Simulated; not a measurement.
## Band table of EuSe (rocksalt type)

```
CELL_PARAMETERS angstrom
0.00000 2.94639 2.94639
2.94639 0.00000 2.94639
2.94639 2.94639 0.00000
ATOMIC_POSITIONS crystal
Eu 0.00000 0.00000 0.00000
Se 0.50000 0.50000 0.50000
```

The cell comes from a relaxation on PAW files under the same functional, begun from a prototype that needn't be the stable phase.

Level of theory: DFT with LDA, scalar-relativistic, in the program; a Γ-centred 11×11×11 k mesh, Fermi–Dirac smearing of 0.08 eV, spin-polarised from start moments Eu1 7 μB. LAPW: all electrons, basis error target 1 meV/atom.

The open f shell is treated without a Hubbard term, so these are results of the method, and the state needn't be the lowest. Spin–orbit coupling is left out, which matters for the heavy atoms.

Path points, in fractions of the reciprocal vectors: Γ (0.000, 0.000, 0.000), X (0.500, 0.000, 0.500), U (0.625, 0.250, 0.625), K (0.375, 0.375, 0.750), L (0.500, 0.500, 0.500), W (0.500, 0.250, 0.750). The distance column jumps between branches of the path. Levels in eV from the Fermi level, spin up; bands 19 to 37, counted from the lowest band of the run. The gap is zero, the pressure 0.14 GPa.

```
# k(1/Å) point b19 b20 b21 b22 b23 b24 b25 b26 b27 b28 b29 b30 b31 b32 b33 b34 b35 b36 b37
0.000 Γ -20.02 -20.02 -20.02 -13.98 -2.45 -2.45 -2.45 -0.53 -0.36 -0.36 -0.36 0.13 0.13 0.13 0.93 0.93 0.93 1.24 1.89
0.152 - -20.04 -20.02 -20.02 -13.91 -2.87 -2.50 -2.50 -0.53 -0.37 -0.37 -0.36 -0.09 0.03 0.03 0.80 1.26 1.26 1.49 1.94
0.305 - -20.10 -20.04 -20.04 -13.74 -3.67 -2.62 -2.62 -0.55 -0.40 -0.40 -0.38 -0.27 -0.07 -0.07 0.48 1.78 2.00 2.00 2.09
0.457 - -20.17 -20.06 -20.06 -13.56 -4.29 -2.75 -2.75 -0.60 -0.43 -0.43 -0.41 -0.36 -0.12 -0.12 0.11 2.17 2.32 2.90 2.90
0.609 - -20.24 -20.09 -20.09 -13.46 -4.53 -2.83 -2.83 -0.71 -0.44 -0.44 -0.43 -0.41 -0.17 -0.13 -0.13 2.59 2.65 3.80 3.80
0.762 - -20.28 -20.11 -20.11 -13.45 -4.39 -2.86 -2.86 -0.87 -0.45 -0.44 -0.43 -0.43 -0.31 -0.13 -0.13 2.85 3.13 4.45 4.45
0.914 - -20.30 -20.13 -20.13 -13.50 -4.09 -2.87 -2.87 -1.01 -0.46 -0.45 -0.43 -0.43 -0.36 -0.12 -0.12 3.05 3.43 4.71 4.71
1.066 X -20.31 -20.13 -20.13 -13.52 -3.93 -2.87 -2.87 -1.07 -0.46 -0.45 -0.43 -0.43 -0.37 -0.12 -0.12 3.12 3.44 4.76 4.76
1.120 - -20.30 -20.13 -20.13 -13.52 -3.93 -2.91 -2.88 -1.04 -0.46 -0.45 -0.43 -0.43 -0.37 -0.13 -0.11 3.16 3.48 4.74 4.74
1.174 - -20.30 -20.14 -20.13 -13.50 -3.93 -3.04 -2.92 -0.96 -0.46 -0.45 -0.43 -0.42 -0.37 -0.15 -0.07 3.29 3.62 4.69 4.70
1.228 - -20.30 -20.16 -20.12 -13.47 -3.92 -3.23 -2.98 -0.86 -0.46 -0.45 -0.43 -0.42 -0.37 -0.17 0.00 3.48 3.84 4.60 4.62
1.282 - -20.29 -20.17 -20.12 -13.43 -3.91 -3.45 -3.06 -0.77 -0.47 -0.46 -0.43 -0.42 -0.37 -0.21 0.12 3.75 4.11 4.48 4.52
1.336 - -20.28 -20.20 -20.11 -13.39 -3.89 -3.69 -3.15 -0.69 -0.47 -0.46 -0.43 -0.42 -0.37 -0.24 0.29 4.07 4.32 4.33 4.39
1.389 - -20.27 -20.22 -20.11 -13.34 -3.93 -3.87 -3.25 -0.63 -0.47 -0.46 -0.43 -0.42 -0.37 -0.27 0.52 4.16 4.24 4.33 4.43
1.443 U -20.26 -20.24 -20.10 -13.29 -4.16 -3.84 -3.35 -0.59 -0.47 -0.47 -0.43 -0.42 -0.37 -0.29 0.80 3.98 4.07 4.24 4.83
2.096 K -20.26 -20.24 -20.10 -13.29 -4.16 -3.84 -3.35 -0.59 -0.47 -0.47 -0.43 -0.42 -0.37 -0.29 0.80 3.98 4.07 4.24 4.83
2.258 - -20.30 -20.21 -20.07 -13.16 -4.72 -3.72 -3.60 -0.53 -0.49 -0.47 -0.42 -0.42 -0.37 -0.34 1.86 3.37 3.48 3.81 6.17
2.419 - -20.33 -20.16 -20.05 -13.12 -4.98 -3.71 -3.54 -0.52 -0.51 -0.47 -0.41 -0.40 -0.36 -0.35 2.76 2.84 3.02 3.40 5.53
2.581 - -20.30 -20.12 -20.03 -13.22 -4.85 -3.64 -3.28 -0.55 -0.49 -0.46 -0.40 -0.37 -0.35 -0.35 2.22 2.23 2.76 3.70 4.88
2.742 - -20.23 -20.07 -20.02 -13.44 -4.37 -3.39 -2.98 -0.56 -0.46 -0.43 -0.38 -0.32 -0.32 -0.30 1.70 1.77 2.30 2.75 4.68
2.904 - -20.13 -20.04 -20.02 -13.70 -3.62 -3.00 -2.70 -0.55 -0.42 -0.40 -0.36 -0.25 -0.22 -0.19 1.29 1.39 1.76 2.03 3.47
3.066 - -20.05 -20.02 -20.02 -13.90 -2.83 -2.62 -2.51 -0.53 -0.38 -0.37 -0.36 -0.08 -0.03 0.00 1.02 1.09 1.20 1.65 2.24
3.227 Γ -20.02 -20.02 -20.02 -13.98 -2.45 -2.45 -2.45 -0.53 -0.36 -0.36 -0.36 0.13 0.13 0.13 0.93 0.93 0.93 1.24 1.89
3.359 - -20.04 -20.02 -20.02 -13.92 -2.70 -2.54 -2.54 -0.53 -0.37 -0.37 -0.36 -0.04 0.02 0.02 1.02 1.05 1.05 1.64 2.16
3.491 - -20.11 -20.02 -20.02 -13.78 -3.29 -2.78 -2.78 -0.54 -0.40 -0.40 -0.36 -0.22 -0.15 -0.15 1.15 1.35 1.35 2.52 2.83
3.623 - -20.20 -20.03 -20.03 -13.57 -3.98 -3.08 -3.08 -0.56 -0.43 -0.43 -0.35 -0.31 -0.27 -0.27 1.34 1.77 1.77 3.49 3.73
3.755 - -20.30 -20.03 -20.03 -13.33 -4.62 -3.37 -3.37 -0.56 -0.46 -0.46 -0.35 -0.35 -0.34 -0.34 1.64 2.30 2.30 4.30 4.72
3.887 - -20.38 -20.04 -20.04 -13.11 -5.14 -3.61 -3.61 -0.56 -0.48 -0.48 -0.38 -0.38 -0.36 -0.35 2.05 2.89 2.89 4.53 5.73
4.019 - -20.44 -20.04 -20.04 -12.95 -5.48 -3.76 -3.76 -0.55 -0.49 -0.49 -0.40 -0.40 -0.37 -0.35 2.60 3.43 3.43 4.08 6.58
4.151 L -20.46 -20.04 -20.04 -12.89 -5.60 -3.81 -3.81 -0.55 -0.50 -0.50 -0.41 -0.41 -0.37 -0.35 3.08 3.56 3.68 3.68 7.00
4.258 - -20.45 -20.05 -20.04 -12.91 -5.54 -3.81 -3.80 -0.55 -0.50 -0.50 -0.41 -0.41 -0.37 -0.35 2.88 3.45 3.70 3.93 6.78
4.366 - -20.43 -20.08 -20.05 -12.97 -5.38 -3.79 -3.75 -0.54 -0.50 -0.49 -0.42 -0.41 -0.37 -0.35 2.60 3.14 3.81 4.35 6.32
4.474 - -20.39 -20.11 -20.06 -13.04 -5.13 -3.76 -3.68 -0.53 -0.50 -0.48 -0.42 -0.41 -0.37 -0.35 2.37 2.75 4.00 4.67 5.69
4.581 - -20.35 -20.15 -20.09 -13.13 -4.82 -3.73 -3.63 -0.53 -0.51 -0.47 -0.43 -0.41 -0.37 -0.34 2.21 2.41 4.22 4.69 5.01
4.689 - -20.30 -20.19 -20.11 -13.20 -4.50 -3.71 -3.61 -0.52 -0.51 -0.45 -0.44 -0.40 -0.37 -0.33 2.12 2.18 4.24 4.50 4.58
4.797 - -20.25 -20.21 -20.15 -13.26 -4.23 -3.69 -3.64 -0.52 -0.52 -0.44 -0.44 -0.40 -0.37 -0.33 2.08 2.09 3.82 4.33 4.71
4.904 W -20.22 -20.22 -20.17 -13.27 -4.09 -3.69 -3.69 -0.52 -0.52 -0.44 -0.44 -0.40 -0.37 -0.33 2.07 2.07 3.64 4.26 4.77
4.981 - -20.24 -20.20 -20.17 -13.29 -4.04 -3.77 -3.59 -0.55 -0.50 -0.44 -0.44 -0.41 -0.37 -0.32 1.53 2.64 3.60 4.30 4.77
5.057 - -20.26 -20.18 -20.16 -13.32 -3.89 -3.83 -3.47 -0.58 -0.49 -0.45 -0.43 -0.41 -0.37 -0.30 1.02 3.19 3.53 4.39 4.77
5.133 - -20.27 -20.16 -20.16 -13.37 -3.87 -3.66 -3.33 -0.64 -0.48 -0.45 -0.43 -0.42 -0.37 -0.27 0.58 3.44 3.71 4.49 4.77
5.209 - -20.29 -20.15 -20.15 -13.43 -3.90 -3.40 -3.18 -0.74 -0.47 -0.45 -0.43 -0.42 -0.37 -0.23 0.24 3.36 4.15 4.48 4.76
5.285 - -20.30 -20.14 -20.14 -13.48 -3.92 -3.13 -3.03 -0.88 -0.47 -0.45 -0.43 -0.42 -0.37 -0.18 0.02 3.28 3.95 4.49 4.75
5.361 - -20.30 -20.13 -20.13 -13.51 -3.93 -2.94 -2.91 -1.01 -0.46 -0.45 -0.43 -0.43 -0.37 -0.14 -0.09 3.19 3.55 4.69 4.76
5.438 X -20.31 -20.13 -20.13 -13.52 -3.93 -2.87 -2.87 -1.07 -0.46 -0.45 -0.43 -0.43 -0.37 -0.12 -0.12 3.12 3.44 4.76 4.76
```

Run time: the run behind this (2 atoms in its input) needed 92 s on one thread of Arm Neoverse V2, with a peak memory of 0.58 GiB. The command was `dft run input.yaml --threads 1 --pin off --max-ram 3072MiB --backend cpu --events-out ev --progress --plain --runs-dir out`. The host was shared with other jobs. The program was a development build.
